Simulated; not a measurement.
Mg started on a C site in diamond, 64 atoms, charge 0

The calculation used DFT, PBEsol, PAW, plane waves.

Command:

```sh
dft run in.yaml --threads 7 --pin off --max-ram 13300MiB --runs-dir r --events-out ev --progress --plain
```

The input less its lattice and atoms (starting moments on atoms near the defect: 2 μB in all):

```yaml
crystal:
  symmetry: { detect: false }
kpoints:
  mp_grid: { grid: [1, 1, 1], shift: [0.25, 0.25, 0.25] }
hamiltonian:
  xc: pbesol
magnetization:
  spin_polarized: true
scf:
  occupations: { method: fermi_dirac, width: 0.01 }
relax:
  f_tol: 0.03
  max_steps: 80
  escape_saddle: false
  adjacent_minimum: "off"
output:
  forces: true
  eigenvalues: true
  populations: true
```

Start:

```
C Mg
1.0
     7.10761    0.00000    0.00000
     0.00000    7.10761    0.00000
     0.00000    0.00000    7.10761
C Mg
63 1
Cartesian
  7.0864 7.1033 0.0014
  0.0148 0.0121 3.5514
  0.0120 3.5641 7.1019
  7.0875 3.5375 3.5609
  3.5772 0.0087 7.0876
  3.5638 0.0448 3.5584
  3.5419 3.5753 0.0267
  0.8749 0.8960 0.8952
  0.9140 0.8850 4.4456
  0.8751 4.4372 0.8934
  0.8604 4.4515 4.4415
  4.4357 0.8919 0.8803
  4.4369 0.8625 4.4482
  4.4544 4.4577 0.8860
  4.4086 4.4702 4.4265
  1.7670 1.7676 0.0318
  1.7726 1.8008 3.5646
  1.7665 5.3443 0.0176
  1.7727 5.3469 3.5431
  5.3537 1.7911 0.0190
  5.3129 1.7631 3.5691
  5.3313 5.3214 7.1072
  5.3263 5.3553 3.5521
  2.6545 2.6602 0.8816
  2.6806 2.6829 4.4261
  2.6648 6.2198 0.8790
  2.6486 6.2540 4.4253
  6.2160 2.6695 0.8576
  6.2078 2.6773 4.4340
  6.2190 6.1980 0.8647
  6.2420 6.2539 4.4479
  1.7832 0.0078 1.7782
  1.7526 0.0168 5.3495
  1.7790 3.5400 1.7611
  1.7652 3.5555 5.3254
  5.3263 7.0901 1.8194
  5.3227 0.0004 5.3271
  5.3465 3.5920 1.8116
  5.3585 3.5460 5.3333
  2.6752 0.8942 2.6574
  2.6914 0.9129 6.2100
  2.6851 4.4386 2.6302
  2.6661 4.4504 6.2244
  6.1549 0.9285 2.6738
  6.2434 0.8789 6.2042
  6.1915 4.4320 2.6613
  6.2225 4.4640 6.2222
  0.0237 1.7515 1.7731
  0.0107 1.7606 5.3331
  7.1006 5.3212 1.7708
  7.1029 5.3686 5.3073
  3.5345 1.7966 1.8102
  3.5412 1.7890 5.2931
  3.5507 5.3509 1.8013
  3.5367 5.3425 5.3092
  0.8931 2.6922 2.6698
  0.9080 2.6783 6.2636
  0.8825 6.1948 2.6525
  0.8696 6.2157 6.2271
  4.4207 2.6363 2.6356
  4.4495 2.6528 6.2059
  4.4663 6.1971 2.6708
  4.4458 6.2128 6.1809
  3.5245 3.5207 3.5302
```

Steps:

| step | energy less the first (eV) | largest force component (eV/Å) |
| --- | --- | --- |
| start | 0.000 | 13.616 |
| 1 | -8.404 | 6.699 |
| 2 | -11.528 | 1.063 |
| 3 | -11.624 | 0.118 |
| 4 | -11.626 | 0.087 |
| 5 | -11.627 | 0.054 |
| 6 | -11.627 | 0.022 |

A structure on the way, about -11.53 eV from the start:

```xyz
64
Lattice="7.1076 0.0000 0.0000 0.0000 7.1076 0.0000 0.0000 0.0000 7.1076" Properties=species:S:1:pos:R:3 pbc="T T T"
C     7.1045    0.0042    7.1063
C     7.1072    0.0062    3.5551
C     7.1052    3.5649    7.1061
C     7.1024    3.5598    3.5522
C     3.5590    0.0053    7.1072
C     3.5530    0.0033    3.5518
C     3.5550    3.5590    7.1057
C     0.8872    0.8940    0.8913
C     0.8663    0.8751    4.4393
C     0.8714    4.4464    0.8719
C     0.8879    4.4457    4.4383
C     4.4413    0.8711    0.8653
C     4.4401    0.8917    4.4394
C     4.4408    4.4464    0.8855
C     4.5738    4.5942    4.5767
C     1.7723    1.7768    0.0043
C     1.7501    1.7563    3.5605
C     1.7760    5.3353    7.0992
C     1.7652    5.3485    3.5511
C     5.3285    1.7823    7.0994
C     5.3426    1.7661    3.5455
C     5.3304    5.3383    0.0056
C     5.3529    5.3618    3.5830
C     2.6686    2.6706    0.8794
C     2.4878    2.4936    4.6024
C     2.6646    6.2441    0.8694
C     2.6729    6.2271    4.4443
C     6.2348    2.6706    0.8725
C     6.2149    2.6796    4.4425
C     6.2163    6.2230    0.8923
C     6.2401    6.2479    4.4358
C     1.7725    0.0094    1.7741
C     1.7736    7.1024    5.3324
C     1.7570    3.5674    1.7566
C     1.7612    3.5543    5.3420
C     5.3305    7.1068    1.7713
C     5.3309    0.0116    5.3330
C     5.3439    3.5527    1.7581
C     5.3440    3.5893    5.3486
C     2.6640    0.8855    2.6672
C     2.6633    0.8729    6.2378
C     2.5027    4.6098    2.5004
C     2.6737    4.4498    6.2193
C     6.2369    0.8777    2.6630
C     6.2154    0.8993    6.2166
C     6.2173    4.4506    2.6744
C     6.2357    4.4445    6.2337
C     0.0017    1.7824    1.7748
C     7.0928    1.7830    5.3296
C     7.0967    5.3359    1.7758
C     0.0042    5.3365    5.3312
C     3.5646    1.7533    1.7456
C     3.5464    1.7645    5.3492
C     3.5503    5.3558    1.7584
C     3.5814    5.3611    5.3530
C     0.8801    2.6732    2.6682
C     0.8675    2.6695    6.2339
C     0.8715    6.2411    2.6653
C     0.8889    6.2224    6.2184
C     4.5913    2.4994    2.4907
C     4.4409    2.6810    6.2187
C     4.4451    6.2304    2.6717
C     4.4380    6.2454    6.2390
Mg    3.5232    3.5251    3.5412
```

End:

```xyz
64
Lattice="7.1076 0.0000 0.0000 0.0000 7.1076 0.0000 0.0000 0.0000 7.1076" Properties=species:S:1:pos:R:3 pbc="T T T"
C     7.1051    0.0044    7.1059
C     7.1054    0.0046    3.5582
C     7.1054    3.5644    7.1062
C     7.1037    3.5589    3.5527
C     3.5574    0.0046    7.1062
C     3.5519    0.0031    3.5527
C     3.5519    3.5589    7.1045
C     0.8887    0.8956    0.8895
C     0.8644    0.8714    4.4404
C     0.8644    4.4465    0.8653
C     0.8850    4.4467    4.4404
C     4.4396    0.8712    0.8651
C     4.4397    0.8920    4.4404
C     4.4396    4.4466    0.8857
C     4.5899    4.5972    4.5913
C     1.7730    1.7800    0.0038
C     1.7472    1.7543    3.5643
C     1.7743    5.3356    7.0989
C     1.7555    5.3561    3.5452
C     5.3287    1.7813    7.0989
C     5.3492    1.7623    3.5451
C     5.3304    5.3374    0.0038
C     5.3541    5.3611    3.5838
C     2.6665    2.6735    0.8825
C     2.4749    2.4821    4.6229
C     2.6638    6.2467    0.8662
C     2.6728    6.2254    4.4445
C     6.2398    2.6707    0.8661
C     6.2184    2.6798    4.4445
C     6.2159    6.2228    0.8903
C     6.2396    6.2465    4.4383
C     1.7730    0.0099    1.7738
C     1.7744    7.1049    5.3294
C     1.7471    3.5707    1.7479
C     1.7554    3.5517    5.3500
C     5.3287    7.1049    1.7751
C     5.3304    0.0100    5.3313
C     5.3491    3.5514    1.7561
C     5.3542    3.5900    5.3551
C     2.6666    0.8888    2.6673
C     2.6638    0.8722    6.2407
C     2.4756    4.6281    2.4763
C     2.6728    4.4508    6.2193
C     6.2398    0.8722    2.6646
C     6.2159    0.8964    6.2167
C     6.2183    4.4506    2.6736
C     6.2396    4.4444    6.2405
C     0.0030    1.7799    1.7738
C     7.0979    1.7813    5.3294
C     7.0980    5.3356    1.7752
C     0.0030    5.3374    5.3312
C     3.5637    1.7539    1.7477
C     3.5446    1.7625    5.3500
C     3.5443    5.3561    1.7562
C     3.5830    5.3613    5.3552
C     0.8818    2.6736    2.6674
C     0.8652    2.6708    6.2407
C     0.8653    6.2467    2.6647
C     0.8895    6.2229    6.2168
C     4.6215    2.4819    2.4756
C     4.4438    2.6798    6.2193
C     4.4437    6.2253    2.6736
C     4.4374    6.2466    6.2405
Mg    3.5335    3.5391    3.5338
```

The calculation finished and met its thresholds.

Time: 41 s of wall time on 7 threads of a Neoverse-V2 processor, on a host shared with other runs; peak host memory 1.2 GiB.

How much energy did the relaxation gain, and which atom moved most?

11.63 eV in 6 steps, from a start with small random displacements; atom 25 (C) moved 0.35 Å, the median atom 0.03 Å (drift of the whole cell removed).

The moment started at 2 μB and ended at 2.0 μB; no other spin state is shown. The one k point has no symmetry partners, which can distort the end along one axis.
